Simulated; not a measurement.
## SnO2 at a changed volume — O-17 NMR of the central transition

Cell: a refined structure from the COD, relaxed with PBE at fixed cell and then changed (volume scaled by 1.04, ions relaxed).

```cif
data_SnO2
_symmetry_space_group_name_H-M 'P4_2/mnm'
_symmetry_Int_Tables_number 136
_cell_length_a 4.8003
_cell_length_b 4.8003
_cell_length_c 3.2284
_cell_angle_alpha 90.000
_cell_angle_beta 90.000
_cell_angle_gamma 90.000
loop_
_atom_site_label
_atom_site_type_symbol
_atom_site_symmetry_multiplicity
_atom_site_Wyckoff_symbol
_atom_site_fract_x
_atom_site_fract_y
_atom_site_fract_z
Sn Sn 2 a 0.0000 0.0000 0.0000
O O 4 f 0.3063 0.3063 0.0000
```

One atom of each set is listed.

All values are calculated (DFT, PBE, plane waves and PAW, scalar-relativistic, 420 eV cutoff, Γ-centred 7×7×9 k-points, Fermi–Dirac smearing 0.02 eV), not measured.

O-17 has I = 5/2 and Q = -25.58 mb (Pyykkö 2018); at 11.7 T its Larmor frequency is ν₀ = 67.6 MHz. Only the quadrupole interaction is simulated: positions count from each site's isotropic chemical shift, and J coupling is left out, as are shift anisotropy and dipolar coupling, which fast spinning averages.

Simulated pattern of one O site (fast magic-angle spinning, Gaussian broadening 0.5 kHz):

offset (kHz), height and a bar:
```
   -10.93          0 
   -10.66          1 
   -10.40          4 #
   -10.13          6 ##
    -9.86          7 ##
    -9.60          7 ##
    -9.33          7 ##
    -9.06          7 ##
    -8.80          7 ##
    -8.53          7 ##
    -8.26          8 ##
    -7.99          8 ##
    -7.73          8 ##
    -7.46          9 ###
    -7.19         13 ####
    -6.93         31 #########
    -6.66         56 #################
    -6.39         78 #######################
    -6.12         83 #########################
    -5.86         70 #####################
    -5.59         59 ##################
    -5.32         54 ################
    -5.06         51 ###############
    -4.79         49 ###############
    -4.52         48 ###############
    -4.26         48 ##############
    -3.99         49 ###############
    -3.72         50 ###############
    -3.45         51 ###############
    -3.19         54 ################
    -2.92         57 #################
    -2.65         63 ###################
    -2.39         74 ######################
    -2.12         92 ###########################
    -1.85        100 ##############################
    -1.58         85 #########################
    -1.32         60 ##################
    -1.05         26 ########
    -0.78          5 #
    -0.52          0
```

**Question.** Which |C_Q| and η does the pattern imply?

**Answer.** The pattern spans 9.33 kHz before broadening and its centre of gravity is at -4.19 kHz, which fixes P_Q; the places of the horns and steps fix η. That gives P_Q = 6.87 MHz, |C_Q| = 6.85 MHz and η = 0.13. The sign of C_Q can't be read from the pattern.

At O V_zz stands upright on the plane through its three neighbours (within 1°).

Without spin–orbit coupling (the program notes it for Sn) the gradients can shift by some per cent, and by up to a factor of two, as the program warns.

Timing: the run behind this (6 atoms in its input) took 13 s on one thread of Intel Xeon 6975P-C (Granite Rapids), with a peak memory of 0.47 GiB. Launch command: `dft run input.yaml --threads 1 --pin off --max-ram 3072MiB --backend cpu --events-out ev --progress --plain --runs-dir out`. The host was shared with other jobs. The program was a development build.
